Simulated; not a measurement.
Molecular dynamics on a 2×2×1 supercell (16 atoms) of LuScP2 (ordering on rocksalt), relaxed with r2SCAN. Forces come from PBEsol: Langevin thermostat and barostat (NPT), 600 K, steps of 3 fs. Classical nuclei, no spin polarisation; a few dozen steps show the first response, not equilibrium. The structure comes from a prototype and may be hypothetical.

```yaml
crystal:
  lattice:
    - [7.6692128505, 0.0, 0.0]
    - [0.0, 7.6692128505, 0.0]
    - [0.0, 0.0, 5.4223979979]
  atoms:
    - { symbol: Sc, position: [0.0, 0.0, 0.0] }
    - { symbol: P, position: [0.0, 0.0, 0.5] }
    - { symbol: Lu, position: [0.25, 0.25, 0.5] }
    - { symbol: P, position: [0.25, 0.25, 0.0] }
    - { symbol: Sc, position: [0.0, 0.5, 0.0] }
    - { symbol: P, position: [0.0, 0.5, 0.5] }
    - { symbol: Lu, position: [0.25, 0.75, 0.5] }
    - { symbol: P, position: [0.25, 0.75, 0.0] }
    - { symbol: Sc, position: [0.5, 0.0, 0.0] }
    - { symbol: P, position: [0.5, 0.0, 0.5] }
    - { symbol: Lu, position: [0.75, 0.25, 0.5] }
    - { symbol: P, position: [0.75, 0.25, 0.0] }
    - { symbol: Sc, position: [0.5, 0.5, 0.0] }
    - { symbol: P, position: [0.5, 0.5, 0.5] }
    - { symbol: Lu, position: [0.75, 0.75, 0.5] }
    - { symbol: P, position: [0.75, 0.75, 0.0] }
kpoints:
  mp_grid: { grid: [2, 2, 2] }
hamiltonian:
  xc: pbesol
scf:
  occupations: { method: fermi_dirac, width: 0.052 }
md:
  ensemble: npt_langevin
  temperature: 600
  timestep: 3.0
  n_steps: 40
  initial_velocities: maxwell_boltzmann
  seed: 4578
```

Run as `dft run input.yaml --threads 4 --pin off --max-ram 3686MiB --backend cpu --events-out ev --progress --plain --runs-dir out`. It took 3.9 min on 4 threads of Arm Neoverse V2 (shared host); peak host memory 1.4 GiB.

```
step  t (fs)  T (K)  free energy F from step 0 (meV/atom)  kinetic energy (meV/atom)  pressure (GPa)  volume (Å³/atom)  largest force (eV/Å)
   0       0    562                                   0.0                       72.7           -2.91             19.93                  0.00
   1       3    593                                   0.9                       76.6           -2.84             19.93                  0.26
   2       6    585                                   4.0                       75.6           -2.70             19.91                  0.53
   3       9    578                                   9.3                       74.7           -2.49             19.89                  0.78
   4      12    498                                  16.6                       64.4           -2.28             19.87                  1.00
   5      15    440                                  24.8                       56.9           -2.01             19.84                  1.17
   6      18    401                                  33.5                       51.9           -1.69             19.81                  1.31
   7      21    362                                  42.6                       46.7           -1.38             19.78                  1.50
   8      24    352                                  50.8                       45.5           -1.09             19.75                  1.64
   9      27    331                                  56.5                       42.8           -0.87             19.72                  1.74
  10      30    312                                  58.7                       40.3           -0.69             19.69                  1.76
  11      33    354                                  57.4                       45.7           -0.53             19.65                  1.76
  12      36    374                                  54.0                       48.3           -0.49             19.62                  1.73
  13      39    449                                  49.6                       58.0           -0.45             19.60                  1.66
  14      42    565                                  44.7                       73.0           -0.39             19.57                  1.55
  15      45    565                                  39.9                       73.0           -0.40             19.54                  1.41
  16      48    540                                  36.2                       69.8           -0.37             19.51                  1.28
  17      51    580                                  33.5                       75.0           -0.27             19.48                  1.14
  18      54    547                                  32.6                       70.7           -0.20             19.45                  1.05
  19      57    503                                  33.9                       65.0           -0.12             19.43                  1.11
  20      60    513                                  36.7                       66.3            0.04             19.41                  1.26
  21      63    470                                  40.4                       60.7            0.19             19.39                  1.41
  22      66    458                                  45.2                       59.2            0.41             19.37                  1.49
  23      69    513                                  51.5                       66.3            0.74             19.34                  1.67
  24      72    504                                  58.9                       65.1            1.04             19.31                  1.89
  25      75    414                                  65.4                       53.5            1.27             19.29                  2.10
  26      78    317                                  70.7                       40.9            1.44             19.26                  2.25
  27      81    312                                  74.6                       40.3            1.63             19.24                  2.35
  28      84    324                                  75.8                       41.8            1.77             19.22                  2.40
  29      87    392                                  74.5                       50.7            1.87             19.21                  2.37
  30      90    402                                  72.5                       52.0            1.88             19.20                  2.29
  31      93    458                                  69.9                       59.2            1.87             19.20                  2.15
  32      96    460                                  65.5                       59.5            1.78             19.20                  1.97
  33      99    482                                  60.1                       62.3            1.69             19.20                  1.78
  34     102    486                                  55.3                       62.8            1.63             19.20                  1.74
  35     105    543                                  51.7                       70.1            1.62             19.19                  1.67
  36     108    541                                  49.4                       70.0            1.61             19.18                  1.57
  37     111    501                                  48.2                       64.8            1.61             19.17                  1.45
  38     114    556                                  47.8                       71.8            1.68             19.16                  1.51
  39     117    571                                  47.9                       73.8            1.73             19.16                  1.61
  40     120    596                                  48.7                       77.0            1.74             19.16                  1.72
```

The temperature starts at 562 K, is lowest at step 10 (312 K, 30 fs) and ends at 596 K. The atoms start on their lattice sites with kinetic energy alone, so much of it first passes into potential energy.

Positions (Å) and forces (eV/Å) at step 40:
```
cell (Å): 7.569 0.000 0.000; 0.000 7.569 0.000; 0.000 0.000 5.352
Sc  -0.082   0.121   0.103     0.159  -0.605   0.128
P    0.001   0.152   2.817    -0.654  -1.183  -0.307
Lu   1.950   1.782   2.847     0.423   0.856  -0.464
P    1.937   1.766   0.126    -0.205   0.797   0.114
Sc   0.148   3.738   0.033    -0.611  -0.006   0.179
P   -0.018   3.761   2.701     0.970  -0.497   0.188
Lu   1.787   5.747   2.710     0.498  -0.449  -0.088
P    1.849   5.590   0.023     0.406   0.774   0.370
Sc   3.792   0.013   0.143     0.411  -0.529  -0.507
P    3.851  -0.094   2.731    -0.241   0.329   0.517
Lu   5.596   1.938   2.590     0.072  -0.172   1.713
P    5.744   2.020   0.096    -0.420  -0.581  -1.426
Sc   3.791   3.862   0.094    -0.216  -0.348  -0.364
P    3.728   3.814   2.694     0.128   0.050   0.560
Lu   5.815   5.560   2.819    -1.097   1.111   0.631
P    5.633   5.646   0.231     0.377   0.453  -1.245
```
